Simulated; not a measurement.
# Pt(110) / 1 layer Ag(110) / Pt(110): resistance against film thickness, part 2 of 3

Wanted: interface resistance and thickness dependence for Pt(110) / 1 layer Ag(110) / Pt(110).

unnamed code; plane-wave DFT, LDA, PAW files; ballistic transport by layer matching (Landauer), zero bias; PAW set soft_1 (the session's first sound run).

So far. Step 2 (With 1 layer): The lead's potential steps by 2.1 meV from period to period, small in itself. The program estimates the junction's conductance to 4.1 % from the k-mesh, 0.6 % from the leads' distance from neutral and 1.4 % from their steps. Step 3 (With 3 layers, film layers 3): The conductance of the junction is 5.7e14 S/m², 44 % under the 1.0e15 S/m² of the last finished run.

### 4. With 5 layers, k-mesh 13×10×1, film layers 5

The stack now holds 5 film layers; the k-mesh follows the cell, and the energies span -0.27 to 0.27 eV.

System of this step: Pt(110) / 5 layers Ag(110) / Pt(110). The cell holds 18 atoms: 13 Pt and 5 Ag. Cell: a = 2.773 Å, b = 3.922 Å, c = 25.867 Å, α = 90.0°, β = 90.0°, γ = 90.0°. It derives from Pt and Ag. Regions: lead, 13 atoms (13 Pt); films, 5 atoms (5 Ag). The structure is stacked along c, and the current runs across the ab planes.

The input, input.yaml:

```yaml
crystal:
  lattice:
    - [2.7731313745, 0.0, 0.0]
    - [0.0, 3.9218, 0.0]
    - [0.0, 0.0, 25.8671037941]
  atoms:
    - { symbol: Pt, position: [0.0, 0.0, 0.0268017189] }
    - { symbol: Pt, position: [0.5, 0.5, 0.0804051566] }
    - { symbol: Pt, position: [0.0, 0.0, 0.1340085943] }
    - { symbol: Pt, position: [0.5, 0.5, 0.187612032] }
    - { symbol: Pt, position: [0.0, 0.0, 0.2412154697] }
    - { symbol: Pt, position: [0.5, 0.5, 0.2948189075] }
    - { symbol: Ag, position: [0.0, 0.0, 0.3519361573] }
    - { symbol: Ag, position: [0.5, 0.5, 0.4125672192] }
    - { symbol: Ag, position: [0.0, 0.0, 0.4731982811] }
    - { symbol: Ag, position: [0.5, 0.5, 0.5338293431] }
    - { symbol: Ag, position: [0.0, 0.0, 0.594460405] }
    - { symbol: Pt, position: [0.5, 0.5, 0.6515776548] }
    - { symbol: Pt, position: [0.0, 0.0, 0.7051810925] }
    - { symbol: Pt, position: [0.5, 0.5, 0.7587845303] }
    - { symbol: Pt, position: [0.0, 0.0, 0.812387968] }
    - { symbol: Pt, position: [0.5, 0.5, 0.8659914057] }
    - { symbol: Pt, position: [0.0, 0.0, 0.9195948434] }
    - { symbol: Pt, position: [0.5, 0.5, 0.9731982811] }
kpoints:
  mp_grid: { grid: [13, 10, 1] }
hamiltonian:
  xc: lda
  pseudopotentials: { kind: paw, paw: { folder: soft_1 }, xc_functional: pbe }
scf:
  occupations: { method: fermi_dirac, width: 0.1 }
output:
  transmission:
    leads: [[0, 1]]
    kmesh: [26, 18]
    e_range: [-0.27, 0.27]
    de: 0.036
  write_potential: true
  write_density: true
  volumetric_format: npy
```

On the command line:

```console
> dft run input.yaml --threads 4 --pin off --max-ram 8192MiB --backend cpu --events-out ev --progress --plain --runs-dir out
```

Numbers of over 12 decimals in the logs are rounded to 6 here.

The log of the run:

```text
[...]
Crystal: 18 atoms, lattice volume = 281.322 Å³
Basis set: ecut = 420 eV, 5491 PW (Γ)
Bands: 198, of which v1, the nominal top of the filled ones, is band 165 counted from 1 (164 counted from 0)
Symmetry: 8 space group operations
[...]
k-points: 42 of 130
[...]
--- Transmission ---
  basis      : 93 plane waves across, 46 finite elements along
  points     : 140, standing for a mesh of 26 x 18
[...]
filled         : 14.5 meV over the level at which it is neutral
    channels       : 2.886752e0 a spin
[...]
slowest decay  : 0.0265 /Å at (0.3462, 0.5000)
  junction   : crystal 0 to crystal 0, -0.00 to 23.09 Å
    transmission   : 7.810958e-1 a spin
[...]
resistance     : 1.3040e-3 Ω µm² beyond half of each lead's own
[key lines of the parts left out:]
SCF converged after 12 iterations
Free energy (F): -196492.481873 eV
Fermi energy:    21.084054 eV
```

Wall time 5.9 min (4 threads of Arm Neoverse V2, shared host); peak memory 2.2 GiB; 21 min of CPU time.

This step gave:

* free energy: -196492.4819 eV
* energy at zero smearing: -196492.1023 eV
* Fermi energy: 21.08 eV
* step of the lead's potential: 6.3 meV
* ballistic conductance of the lead: 2.10e15 S/m²
* estimated errors of the lead's conductance: 0, 4.1, 1.9 % (band edges, k-mesh, distance from neutral)
* lead conductance per cell: 2.954 G₀
* conductance of the junction: 5.62e14 S/m²
* junction conductance per cell: 0.7891 G₀
* estimated errors of the junction's conductance: 0, 1.1, 5.8, 3.2, 0.2 % (energy step, band edges, k-mesh, leads' steps, distance from neutral)
* area resistance that the stack adds (contact term taken off, spin by spin): 1.304 fΩ m²

Per spin. Transmission, zone mean against energy, zero at the Fermi level:

```
energy (eV)  transmission, zone mean
     -0.270                    0.796
     -0.234                    0.822
     -0.198                    0.827
     -0.162                    0.815
     -0.126                    0.808
     -0.090                    0.798
     -0.054                    0.784
     -0.018                    0.798
      0.018                    0.781
      0.054                    0.785
      0.090                    0.780
      0.126                    0.797
      0.162                    0.810
      0.198                    0.798
      0.234                    0.802
      0.270                    0.832
```

The conductance of the junction is 5.6e14 S/m², 2.2 % under the 5.7e14 S/m² of the last finished run, within the error estimates, leads' steps apart, of 4.1 and 5.8 %.

### 5. With 7 layers, k-mesh 13×10×1, film layers 7

The stack now holds 7 film layers; the k-mesh follows the cell, and the energies span -0.27 to 0.27 eV.

System of this step: Pt(110) / 7 layers Ag(110) / Pt(110). The cell holds 20 atoms: 13 Pt and 7 Ag. Cell: a = 2.773 Å, b = 3.922 Å, c = 29.004 Å, α = 90.0°, β = 90.0°, γ = 90.0°. It derives from Pt and Ag. Regions: lead, 13 atoms (13 Pt); films, 7 atoms (7 Ag). The structure is stacked along c, and the current runs across the ab planes.

input.yaml, the sections that differ from step 4:

```yaml
crystal:
  lattice:
    - [2.7731313745, 0.0, 0.0]
    - [0.0, 3.9218, 0.0]
    - [0.0, 0.0, 29.0038037381]
  atoms:
    - { symbol: Pt, position: [0.0, 0.0, 0.0239031697] }
    - { symbol: Pt, position: [0.5, 0.5, 0.0717095092] }
    - { symbol: Pt, position: [0.0, 0.0, 0.1195158487] }
    - { symbol: Pt, position: [0.5, 0.5, 0.1673221881] }
    - { symbol: Pt, position: [0.0, 0.0, 0.2151285276] }
    - { symbol: Pt, position: [0.5, 0.5, 0.262934867] }
    - { symbol: Ag, position: [0.0, 0.0, 0.3138750073] }
    - { symbol: Ag, position: [0.5, 0.5, 0.3679489483] }
    - { symbol: Ag, position: [0.0, 0.0, 0.4220228893] }
    - { symbol: Ag, position: [0.5, 0.5, 0.4760968303] }
    - { symbol: Ag, position: [0.0, 0.0, 0.5301707713] }
    - { symbol: Ag, position: [0.5, 0.5, 0.5842447123] }
    - { symbol: Ag, position: [0.0, 0.0, 0.6383186533] }
    - { symbol: Pt, position: [0.5, 0.5, 0.6892587935] }
    - { symbol: Pt, position: [0.0, 0.0, 0.737065133] }
    - { symbol: Pt, position: [0.5, 0.5, 0.7848714724] }
    - { symbol: Pt, position: [0.0, 0.0, 0.8326778119] }
    - { symbol: Pt, position: [0.5, 0.5, 0.8804841513] }
    - { symbol: Pt, position: [0.0, 0.0, 0.9282904908] }
    - { symbol: Pt, position: [0.5, 0.5, 0.9760968303] }
# kpoints, hamiltonian, scf, output: as in step 4
```

The log of the run:

```text
[...]
Crystal: 20 atoms, lattice volume = 315.436 Å³
Basis set: ecut = 420 eV, 6165 PW (Γ)
Bands: 221, of which v1, the nominal top of the filled ones, is band 184 counted from 1 (183 counted from 0)
Symmetry: 8 space group operations
[...]
k-points: 42 of 130
[...]
--- Transmission ---
  basis      : 93 plane waves across, 49 finite elements along
  points     : 140, standing for a mesh of 26 x 18
[...]
filled         : 3.8 meV over the level at which it is neutral
    channels       : 2.995726e0 a spin
[...]
slowest decay  : 0.0259 /Å at (0.3462, 0.5000)
  junction   : crystal 0 to crystal 0, 0.00 to 26.23 Å
    transmission   : 7.764111e-1 a spin
[...]
resistance     : 1.2889e-3 Ω µm² beyond half of each lead's own
[key lines of the parts left out:]
SCF converged after 13 iterations
Free energy (F): -211408.892459 eV
Fermi energy:    20.591290 eV
```

Wall time 6.6 min (4 threads); peak memory 2.7 GiB.

This step gave:

- free energy: -211408.8925 eV
- energy at zero smearing: -211408.5227 eV
- Fermi energy: 20.59 eV
- step of the lead's potential: 6.8 meV
- ballistic conductance of the lead: 2.14e15 S/m²
- estimated errors of the lead's conductance: 0, 4, 0.5 % (band edges, k-mesh, distance from neutral)
- lead conductance per cell: 3.010 G₀
- conductance of the junction: 5.70e14 S/m²
- junction conductance per cell: 0.7997 G₀
- estimated errors of the junction's conductance: 0.2, 1.5, 6, 5.8, 0.1 % (energy step, band edges, k-mesh, leads' steps, distance from neutral)
- area resistance that the stack adds (contact term taken off, spin by spin): 1.289 fΩ m²

Per spin. Transmission, zone mean against energy, zero at the Fermi level:

```
energy (eV)  transmission, zone mean
     -0.270                    0.797
     -0.234                    0.796
     -0.198                    0.819
     -0.162                    0.819
     -0.126                    0.823
     -0.090                    0.818
     -0.054                    0.812
     -0.018                    0.819
      0.018                    0.776
      0.054                    0.790
      0.090                    0.771
      0.126                    0.779
      0.162                    0.790
      0.198                    0.796
      0.234                    0.783
      0.270                    0.802
```

The conductance of the junction is 5.7e14 S/m², 1.4 % over the 5.6e14 S/m² of the last finished run, within the error estimates, leads' steps apart, of 5.8 and 6 %.

### 6. With 9 layers, k-mesh 13×10×1, film layers 9

The stack now holds 9 film layers; the k-mesh follows the cell, and the energies span -0.27 to 0.27 eV.

System of this step: Pt(110) / 9 layers Ag(110) / Pt(110). The cell holds 22 atoms: 13 Pt and 9 Ag. Cell: a = 2.773 Å, b = 3.922 Å, c = 32.141 Å, α = 90.0°, β = 90.0°, γ = 90.0°. It derives from Pt and Ag. Regions: lead, 13 atoms (13 Pt); films, 9 atoms (9 Ag). The structure is stacked along c, and the current runs across the ab planes.

input.yaml, the sections that differ from step 5:

```yaml
crystal:
  lattice:
    - [2.7731313745, 0.0, 0.0]
    - [0.0, 3.9218, 0.0]
    - [0.0, 0.0, 32.1405036821]
  atoms:
    - { symbol: Pt, position: [0.0, 0.0, 0.0215703789] }
    - { symbol: Pt, position: [0.5, 0.5, 0.0647111368] }
    - { symbol: Pt, position: [0.0, 0.0, 0.1078518947] }
    - { symbol: Pt, position: [0.5, 0.5, 0.1509926526] }
    - { symbol: Pt, position: [0.0, 0.0, 0.1941334104] }
    - { symbol: Pt, position: [0.5, 0.5, 0.2372741683] }
    - { symbol: Ag, position: [0.0, 0.0, 0.2832428888] }
    - { symbol: Ag, position: [0.5, 0.5, 0.3320395718] }
    - { symbol: Ag, position: [0.0, 0.0, 0.3808362549] }
    - { symbol: Ag, position: [0.5, 0.5, 0.429632938] }
    - { symbol: Ag, position: [0.0, 0.0, 0.4784296211] }
    - { symbol: Ag, position: [0.5, 0.5, 0.5272263041] }
    - { symbol: Ag, position: [0.0, 0.0, 0.5760229872] }
    - { symbol: Ag, position: [0.5, 0.5, 0.6248196703] }
    - { symbol: Ag, position: [0.0, 0.0, 0.6736163534] }
    - { symbol: Pt, position: [0.5, 0.5, 0.7195850738] }
    - { symbol: Pt, position: [0.0, 0.0, 0.7627258317] }
    - { symbol: Pt, position: [0.5, 0.5, 0.8058665896] }
    - { symbol: Pt, position: [0.0, 0.0, 0.8490073474] }
    - { symbol: Pt, position: [0.5, 0.5, 0.8921481053] }
    - { symbol: Pt, position: [0.0, 0.0, 0.9352888632] }
    - { symbol: Pt, position: [0.5, 0.5, 0.9784296211] }
# kpoints, hamiltonian, scf, output: as in step 5
```

The log of the run:

```text
[...]
Crystal: 22 atoms, lattice volume = 349.549 Å³
Basis set: ecut = 420 eV, 6811 PW (Γ)
Bands: 243, of which v1, the nominal top of the filled ones, is band 203 counted from 1 (202 counted from 0)
Symmetry: 8 space group operations
[...]
k-points: 42 of 130
[...]
--- Transmission ---
  basis      : 93 plane waves across, 52 finite elements along
  points     : 140, standing for a mesh of 26 x 18
[...]
filled         : 8.0 meV over the level at which it is neutral
    channels       : 2.918803e0 a spin
[...]
slowest decay  : 0.0262 /Å at (0.3462, 0.5000)
  junction   : crystal 0 to crystal 0, 0.00 to 29.37 Å
    transmission   : 8.006243e-1 a spin
[...]
resistance     : 1.2969e-3 Ω µm² beyond half of each lead's own
[key lines of the parts left out:]
SCF converged after 13 iterations
Free energy (F): -226325.107100 eV
Fermi energy:    20.240572 eV
```

Run time: 7.5 min. Hardware: 4 threads; peak memory 3.1 GiB; 27 min of CPU time.

This step gave:

| Quantity | Value |
| --- | --- |
| free energy | -226325.1071 eV |
| energy at zero smearing | -226324.7057 eV |
| Fermi energy | 20.24 eV |
| step of the lead's potential | 5.6 meV |
| ballistic conductance of the lead | 2.13e15 S/m² |
| estimated errors of the lead's conductance | 0, 4.1, 1 % (band edges, k-mesh, distance from neutral) |
| lead conductance per cell | 2.988 G₀ |
| conductance of the junction | 5.66e14 S/m² |
| junction conductance per cell | 0.7945 G₀ |
| estimated errors of the junction's conductance | 0.2, 0.5, 6.2, 15, 0.1 % (energy step, band edges, k-mesh, leads' steps, distance from neutral) |
| area resistance that the stack adds (contact term taken off, spin by spin) | 1.297 fΩ m² |

Per spin. Transmission, zone mean against energy, zero at the Fermi level:

```
energy (eV)  transmission, zone mean
     -0.270                    0.817
     -0.234                    0.829
     -0.198                    0.834
     -0.162                    0.825
     -0.126                    0.802
     -0.090                    0.796
     -0.054                    0.788
     -0.018                    0.800
      0.018                    0.801
      0.054                    0.778
      0.090                    0.768
      0.126                    0.760
      0.162                    0.784
      0.198                    0.775
      0.234                    0.775
      0.270                    0.807
```

The conductance of the junction is 5.7e14 S/m², 0.66 % under the 5.7e14 S/m² of the last finished run, within the error estimates, leads' steps apart, of 6 and 6.2 %. The estimate from the leads' steps, 15 %, is larger still.

### 7. Cost and result by level

Times are for 4 threads of Arm Neoverse V2, shared host. The series side by side:

```
no.  film layers  area resistance that the stack adds (contact term taken off, spin by spin) (fΩ m²)  conductance of the junction (S/m²)     time  memory (GiB)
  1            1                                                                              0.5041                             1.03e15  9.3 min           2.0
  2            3                                                                               1.271                             5.75e14  6.2 min           2.6
  3            5                                                                               1.304                             5.62e14  5.9 min           2.2
  4            7                                                                               1.289                             5.70e14  6.6 min           2.7
  5            9                                                                               1.297                             5.66e14  7.5 min           3.1
```

[end of part 2 of 3]

[Logs are printed without paths, hosts, clocks, repeated set-up lines and the standing remarks that a program may print on its own settings, such as how far it seeks lower states.]

[Hosts, paths, dates, database ids (printed as entryN), source tags and the programs' standing remarks are cut or masked in the printed files.]
